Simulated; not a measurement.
TlSeBr: relaxation

Run with:

```bash
dft run input.yaml --threads 2 --pin off --max-ram 2560MiB --backend cpu --events-out ev --progress --plain --runs-dir out
```

input.yaml:

```yaml
crystal:
  lattice:
    - [6.543311, 0.0, 0.0]
    - [0.0, 4.484742, 0.0]
    - [-0.212579, 0.0, 9.156067]
  atoms:
    - { symbol: Tl, position: [0.049, 0.25, 0.202] }
    - { symbol: Tl, position: [0.951, 0.75, 0.798] }
    - { symbol: Br, position: [0.737, 0.25, 0.027] }
    - { symbol: Br, position: [0.263, 0.75, 0.973] }
    - { symbol: Se, position: [0.351, 0.25, 0.364] }
    - { symbol: Se, position: [0.649, 0.75, 0.636] }
  symmetry: { tolerance: 0.0003 }
kpoints:
  mp_grid: { grid: [4, 6, 3], shift: [0, 0, 0] }
magnetization:
  spin_polarized: false
scf:
  occupations: { method: fermi_dirac }
  lower_state_search: "off"
hamiltonian:
  pseudopotentials: { kind: paw }
  xc: r2scan
basis:
  ecutwfc: 500
  fft_grid_basis: typed
relax:
  max_steps: 60
  cell: { p_target: 20.0 }
output:
  forces: true
  stress: true
  eigenvalues: true
  bader: true
  populations: true
  elf: true
  write_potential: true
  volumetric_format: npy
  dos:
    e_range: [-12, 8]
    de: 0.05
    projected: { site_lists: { Br: [Br], Se: [Se], Tl: [Tl] } }
  write_density: true
checkpoint:
  read: saved_state
```

Origin of the cell: a known structure type with other elements, at an estimated volume, so it need not be a known compound.

The smearing width isn't typed, so it takes its default of 0.1 eV.

The saved state is a converged single point of the same cell.

Excerpt of the output:

```
SCF iter   1: F=-39458.807910 eV  HF=-39458.800444 eV  Δρ=4.41e-4  dr2=3.65e-4  dr2_τ=1.87e-4
SCF iter   2: F=-39458.808219 eV  HF=-39458.808214 eV  Δρ=2.25e-4  dr2=9.64e-5  dr2_τ=2.10e-5
SCF iter   3: F=-39458.808372 eV  HF=-39458.808350 eV  Δρ=1.12e-4  dr2=2.35e-5  dr2_τ=3.68e-6
SCF iter   4: F=-39458.808381 eV  HF=-39458.808378 eV  Δρ=2.75e-5  dr2=4.41e-6  dr2_τ=2.38e-7
SCF iter   5: F=-39458.808384 eV  HF=-39458.808384 eV  Δρ=1.14e-5  dr2=4.29e-7  dr2_τ=2.97e-8
SCF iter   6: F=-39458.808384 eV  HF=-39458.808384 eV  Δρ=3.22e-6  dr2=4.04e-8  dr2_τ=3.12e-9
relax step   1: F+E_penalty+E_count = -39458.808384 eV  Δ(F+E_penalty+E_count) = +0.000e0 eV  max|allowed force component| = 5.538e-1 eV/Å  Δτ_max = 0.0000 Å  P = -0.895 GPa  Ω = 268.685 Å³ […]
relax step   2: F+E_penalty+E_count = -39458.763018 eV  Δ(F+E_penalty+E_count) = +4.537e-2 eV  max|allowed force component| = 9.826e-1 eV/Å  Δτ_max = 0.0364 Å  P = +2.312 GPa  Ω = 232.672 Å³ […]
relax step   3: F+E_penalty+E_count = -39458.387551 eV  Δ(F+E_penalty+E_count) = +3.755e-1 eV  max|allowed force component| = 1.713e0 eV/Å  Δτ_max = 0.0869 Å  P = +6.284 GPa  Ω = 201.851 Å³ […]
relax step   4: F+E_penalty+E_count = -39458.130557 eV  Δ(F+E_penalty+E_count) = +2.570e-1 eV  max|allowed force component| = 1.954e0 eV/Å  Δτ_max = 0.1401 Å  P = +10.042 GPa  Ω = 176.659 Å³ […]
relax step   5: F+E_penalty+E_count = -39458.138419 eV  Δ(F+E_penalty+E_count) = -7.862e-3 eV  max|allowed force component| = 1.999e0 eV/Å  Δτ_max = 0.1726 Å  P = +14.356 GPa  Ω = 156.587 Å³ […]
relax step   6: F+E_penalty+E_count = -39458.303532 eV  Δ(F+E_penalty+E_count) = -1.651e-1 eV  max|allowed force component| = 1.059e0 eV/Å  Δτ_max = 0.1950 Å  P = +19.190 GPa  Ω = 140.692 Å³ […]
relax step   7: F+E_penalty+E_count = -39458.580786 eV  Δ(F+E_penalty+E_count) = -2.773e-1 eV  max|allowed force component| = 7.644e-1 eV/Å  Δτ_max = 0.1952 Å  P = +20.030 GPa  Ω = 132.543 Å³ […]
relax step   8: F+E_penalty+E_count = -39458.537805 eV  Δ(F+E_penalty+E_count) = +4.298e-2 eV  max|allowed force component| = 3.003e-1 eV/Å  Δτ_max = 0.1789 Å  P = +21.628 GPa  Ω = 127.460 Å³ […]
relax step   9: F+E_penalty+E_count = -39458.797397 eV  Δ(F+E_penalty+E_count) = -2.596e-1 eV  max|allowed force component| = 4.273e-1 eV/Å  Δτ_max = 0.1328 Å  P = +19.407 GPa  Ω = 128.565 Å³ […]
relax step  10: F+E_penalty+E_count = -39458.808145 eV  Δ(F+E_penalty+E_count) = -1.075e-2 eV  max|allowed force component| = 2.843e-1 eV/Å  Δτ_max = 0.1158 Å  P = +20.202 GPa  Ω = 128.209 Å³ […]
relax step  11: F+E_penalty+E_count = -39458.932764 eV  Δ(F+E_penalty+E_count) = -1.246e-1 eV  max|allowed force component| = 1.278e-1 eV/Å  Δτ_max = 0.0977 Å  P = +20.395 GPa  Ω = 128.972 Å³ […]
relax step  12: F+E_penalty+E_count = -39459.053094 eV  Δ(F+E_penalty+E_count) = -1.203e-1 eV  max|allowed force component| = 1.285e-1 eV/Å  Δτ_max = 0.1077 Å  P = +19.922 GPa  Ω = 129.837 Å³ […]
[… 4 lines left out …]
relax step  17: F+E_penalty+E_count = -39459.040466 eV  Δ(F+E_penalty+E_count) = -2.028e-1 eV  max|allowed force component| = 6.564e-1 eV/Å  Δτ_max = 0.1981 Å  P = +21.470 GPa  Ω = 128.551 Å³ […]
relax step  18: F+E_penalty+E_count = -39459.575204 eV  Δ(F+E_penalty+E_count) = -7.376e-1 eV  max|allowed force component| = 1.424e-1 eV/Å  Δτ_max = 0.0754 Å  P = +16.212 GPa  Ω = 132.221 Å³ […]
relax step  19: F+E_penalty+E_count = -39459.081538 eV  Δ(F+E_penalty+E_count) = -2.439e-1 eV  max|allowed force component| = 2.250e-1 eV/Å  Δτ_max = 0.0464 Å  P = +19.885 GPa  Ω = 127.715 Å³ […]
relax step  20: F+E_penalty+E_count = -39459.283073 eV  Δ(F+E_penalty+E_count) = -2.015e-1 eV  max|allowed force component| = 8.922e-2 eV/Å  Δτ_max = 0.0956 Å  P = +19.540 GPa  Ω = 129.184 Å³ […]
relax step  21: F+E_penalty+E_count = -39459.239283 eV  Δ(F+E_penalty+E_count) = +4.379e-2 eV  max|allowed force component| = 1.066e-1 eV/Å  Δτ_max = 0.0384 Å  P = +19.868 GPa  Ω = 128.848 Å³ […]
relax step  22: F+E_penalty+E_count = -39459.196027 eV  Δ(F+E_penalty+E_count) = +8.705e-2 eV  max|allowed force component| = 4.119e-2 eV/Å  Δτ_max = 0.0172 Å  P = +20.019 GPa  Ω = 128.388 Å³ […]
relax step  23: F+E_penalty+E_count = -39459.232113 eV  Δ(F+E_penalty+E_count) = -3.609e-2 eV  max|allowed force component| = 8.692e-2 eV/Å  Δτ_max = 0.0151 Å  P = +19.558 GPa  Ω = 128.692 Å³ […]
relax step  24: F+E_penalty+E_count = -39459.204912 eV  Δ(F+E_penalty+E_count) = -8.885e-3 eV  max|allowed force component| = 2.476e-2 eV/Å  Δτ_max = 0.0168 Å  P = +19.955 GPa  Ω = 128.448 Å³ […]
relax step  25: F+E_penalty+E_count = -39459.198534 eV  Δ(F+E_penalty+E_count) = +6.378e-3 eV  max|allowed force component| = 1.479e-2 eV/Å  Δτ_max = 0.0066 Å  P = +19.896 GPa  Ω = 128.395 Å³ […]
relax step  26: F+E_penalty+E_count = -39459.188086 eV  Δ(F+E_penalty+E_count) = +1.045e-2 eV  max|allowed force component| = 1.079e-2 eV/Å  Δτ_max = 0.0061 Å  P = +20.030 GPa  Ω = 128.310 Å³ […]
relax step  27: F+E_penalty+E_count = -39459.190902 eV  Δ(F+E_penalty+E_count) = -2.816e-3 eV  max|allowed force component| = 2.328e-3 eV/Å  Δτ_max = 0.0023 Å  P = +19.999 GPa  Ω = 128.333 Å³ […]
relax step  28: F+E_penalty+E_count = -39459.185150 eV  Δ(F+E_penalty+E_count) = +5.752e-3 eV  max|allowed force component| = 2.076e-3 eV/Å  Δτ_max = 0.0000 Å  P = +19.998 GPa  Ω = 128.333 Å³  stress off target by 9.13e-3 GPa […]
SCF 28 converged in 7 iterations: F = -39459.185150 eV  dr2 = 1.69e-11
basis re-selected at this cell: Δ(F+E_penalty+E_count) = +5.752e-3 eV, ΔP = -0.001 GPa vs the last step (what re-selecting the basis moved, of the pressure what is left beyond the Pulay corre […]
SCF converged after 7 iterations
Free energy (F): -39459.185150 eV
Harris-Foulkes:  -39459.185150 eV  (|F-HF|=0.00e0)
Internal energy: -39459.146218 eV  (E = F + TS)
E sigma→0 (E₀):  -39459.165684 eV
Entropy (-TS):   -0.038933 eV (-6.489 meV/atom)
Fermi energy:    10.920877 eV
--- Per-component energies (eV) ---
  E_band       = -655.079660
  E_kinetic    = 1194.230797
  E_local      = -7250.984162  (includes V_loc(G=0)·N_el)
  E_nonlocal   = -409.690696
  E_hartree    = 3351.399441
  E_xc         = -1141.493383
  E_vxc        = -761.350906  (∫ρ·V_xc dr)
  E_paw        = -28779.588659  (= ΣΔE_a)
  E_vpaw       = -175.075413  (= ΣTr[D̂ρ^β])
  E_aug_tail   = -0.000375  (compensation charges beyond the density's cutoff)
  E_vtau       = 44.992225  (kinetic-family band-sum trace: ∫τ·v_τ [+ j·A + Jᵃ·Aᵃ] dr)
  E_ewald      = -6421.252774
  E_core_change = -1.766406  (= ΣΔE_core)
  E_smearing   = -0.038933  (= −TS)
  Σ components = -39459.185150   (vs F -39459.185150, Δ=0.00e0)
--- Forces (eV/Å), atoms counted from 1 ---
  atom   1  Tl     0.002076    -0.000000    -0.000290
  atom   2  Tl    -0.002076     0.000000     0.000290
  atom   3  Br     0.001293    -0.000000    -0.000609
  atom   4  Br    -0.001293     0.000000     0.000609
  atom   5  Se    -0.000002     0.000000    -0.002009
  atom   6  Se     0.000002    -0.000000     0.002009
  max |Σ_I F_I| component: 0.00e0 eV/Å
--- Stress (GPa, compression-positive) ---
       20.002147       0.000000       0.005458
        0.000000      19.997852      -0.000000
        0.005458      -0.000000      19.993510
  P = ⅓ Tr σ = 19.9978 GPa (199.978 kbar)
--- Relaxed structure (27 steps of the walk, 23 accepted, 1 SCFs on fresh bases) ---
  F+E_penalty+E_count = -39459.185150 eV   max|allowed force component| = 2.076e-3 eV/Å   (the final SCF, on the basis selected at the relaxed cell)
  cell:  # Å, volume = 128.3326 Å³
    - [5.561663, 0.0, 0.708264]
    - [0.0, 4.022230, 0.0]
    - [0.810388, 0.0, 5.839945]
  atoms:
    - { symbol: Tl, position: [-0.002017, 0.250000, 0.293206] }
    - { symbol: Tl, position: [1.002017, 0.750000, 0.706794] }
    - { symbol: Br, position: [0.714893, 0.250000, -0.048973] }
    - { symbol: Br, position: [0.285107, 0.750000, 1.048973] }
    - { symbol: Se, position: [0.370644, 0.250000, 0.555003] }
    - { symbol: Se, position: [0.629356, 0.750000, 0.444997] }
--- Löwdin populations: 6 sites ---
  site symbol       q [e]
     0     Tl     12.9312
     1     Tl     12.9312
     2     Br      7.0238
     3     Br      7.0238
     4     Se     15.9214
     5     Se     15.9214
  spilling = 0.003432 (of n_electrons = 72.000000)
--- Bader charges: 6 sites ---
  site symbol  charge [e]  shift [e]
     0     Tl      0.6361     0.0002
     1     Tl      0.6361     0.0002
     2     Br     -0.4610     0.0002
     3     Br     -0.4610     0.0002
     4     Se     -0.1751     0.0000
     5     Se     -0.1751     0.0000
  estimated error of the sums over rays = 2.1e-4 e
```

Before:

Space group P2_1/m (No. 11); the run's cell has a = 6.543 Å, b = 4.485 Å, c = 9.159 Å, α = 90.00°, β = 91.33°, γ = 90.00°. Shortest distances: Se–Tl 2.44 Å, Br–Tl 2.57 Å.

After:

Space group P2_1/m (No. 11); the run's cell has a = 5.607 Å, b = 4.022 Å, c = 5.896 Å, α = 90.00°, β = 74.84°, γ = 90.00°. Shortest distances: Se–Se 2.47 Å, Br–Tl 2.74 Å, Se–Tl 2.85 Å, Br–Br 3.08 Å, Tl–Tl 3.17 Å, Br–Se 3.40 Å.

```
Enthalpy lowered by     : 2982.8 meV/atom
Volume change           : -52.24 %
Final pressure          : 20.00 GPa
Relaxation steps listed : 28
Gap on the mesh         : none (metal)
```

Caveats: no spin-orbit coupling, though heavy elements are present; the k mesh is coarse if the cell is a metal; the relaxation held the start's symmetry, so the end may be a saddle point.

Time: 14 min on 2 threads of Arm Neoverse V1, with other jobs on the host, peak memory 1.3 GiB, from a saved density.
